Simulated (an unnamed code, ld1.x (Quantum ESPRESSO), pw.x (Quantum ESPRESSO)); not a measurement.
# From atom to crystal: TM potential for Ru

* Element: ruthenium (Ru)
* Generator: ld1.x (Quantum ESPRESSO) 7.5
* Type: norm-conserving Troullier–Martins (Kleinman–Bylander form)
* Functional: PBE
* Relativity: scalar-relativistic
* Frozen core: [Kr]
* Valence charge: 8
* Reference configuration: 4d7 5s1 5p0
* Partial waves: 5s (bound): rc 2.45 bohr; 5p (bound, empty): rc 4.20 bohr; 4d (bound): rc 1.80 bohr
* Local potential: all-electron potential smoothed inside 3.95 bohr (lloc = -1)
* Core correction: none

Crystal test: fcc Ru in pw.x 7.5, no spin, 15³ k-points, Fermi–Dirac smearing 0.01 Ry, cutoffs 75/300 Ry. The reference is all-electron LAPW (unnamed code) with the same functional, mesh and smearing; V0 and B0 come from Birch–Murnaghan fits to the pressures at five volumes. Errors are pseudo minus all-electron; Δ is the rms difference of the E(V) curves that follow from these fits, minima aligned, over ±6 % about the mean V0. Mesh and smearing are coarse, so the numbers serve the comparison and aren't converged zero-temperature values; the lattice is a test structure that the element need not adopt.

```json
{"V (Å³/atom)": "13.123", "P all-electron (GPa)": "18.67", "P pseudo (GPa)": "75.91"}
{"V (Å³/atom)": "13.469", "P all-electron (GPa)": "9.10", "P pseudo (GPa)": "60.54"}
{"V (Å³/atom)": "13.814", "P all-electron (GPa)": "0.83", "P pseudo (GPa)": "47.15"}
{"V (Å³/atom)": "14.159", "P all-electron (GPa)": "-6.32", "P pseudo (GPa)": "35.49"}
{"V (Å³/atom)": "14.505", "P all-electron (GPa)": "-12.49", "P pseudo (GPa)": "25.32"}
```

All-electron: a0 = 3.812 Å (V0 = 13.85 Å³/atom), B0 = 303.1 GPa.

Pseudopotential: mean pressure error (GPa): +46.92. The pressure does not cross zero within the volumes sampled, so no fit is given. The largest radius (4.20 bohr) exceeds half the bond length (2.54 bohr), so the spheres overlap, which is one possible source of error among others. This is a poor potential for the solid. Atomic configuration tests: 1 of 7 tests not solved or not reliable.

Problem. At the middle volume, how do free energy and pressure move when the wave cutoff is lowered (ecutrho kept at four times it)?

Solution.

```
cutoff (Ry)  shift of F (meV/atom)  shift of P (GPa)
         34                +2329.7           -118.98
         45                 +190.8            -16.85
         60                   +2.7             +0.08
```

The run at the middle volume (120 k-points, 7 iterations) took about 7.9 s on one core of a shared host (AMD EPYC 9R14, 96 threads, 370 GiB, load 73).
